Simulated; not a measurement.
# Is this Sn3GeO8 structure stable?

The cell was found from a structure generator's guess, not taken from experiment.

Computed with DFT PBE, scalar-relativistic, plane waves, PAW. The final run on the 12-atom cell used 420 eV, a Γ-centred 6×6×4 mesh, 0.02 eV smearing and no spin polarisation.

```
Sn Ge O
1.0
     3.34579   -3.36041    0.00000
     3.34579    3.36041    0.00000
     0.00000    0.00000    6.31895
Sn Ge O
3 1 8
Direct
  0.50000 0.50000 0.50000
  0.00000 0.00000 0.75649
  0.00000 0.00000 0.24351
  0.50000 0.50000 0.00000
  0.20720 0.20720 0.00000
  0.19233 0.19233 0.50000
  0.79280 0.79280 0.00000
  0.80767 0.80767 0.50000
  0.68720 0.31280 0.76598
  0.68720 0.31280 0.23402
  0.31280 0.68720 0.76598
  0.31280 0.68720 0.23402
```

Energies over the elements count from the elements' standard structures at the same level (O₂ as a molecule), with no fitted energy shifts. The references include grey tin.

**Question.** These tests were run: energy against the elements; random kick, then relaxation without symmetry; phonons on a 2×2×1 q mesh. What do they show?

**Answer.**

| test | result |
| --- | --- |
| energy against the elements | −1.579 eV/atom |
| random kick, then relaxation without symmetry | returns |
| phonons on a 2×2×1 q mesh | no imaginary mode on the mesh, but the interpolation dips to 7i cm⁻¹ between its points |

It fails none of these tests. Other phases of the system weren't compared here, so this isn't yet thermodynamic stability.

The kick test ran on a coarse mesh. The run for the phonons used a 6×6×4 k mesh.

Wall-clock times, where recorded: PBE single point (12 atoms), 1.1 s; PBE cell relaxation (12 atoms), 4.3 s; PBE phonon run, 7 min. They ran on 4 threads of AMD EPYC 9R45 (Zen 5). Launch command: `dft run input.yaml --threads 4 --pin off --max-ram 8192MiB --backend cpu --events-out ev --progress --plain --runs-dir out`. This isn't a like-for-like benchmark. The hosts were shared with other jobs. The program was a development build.
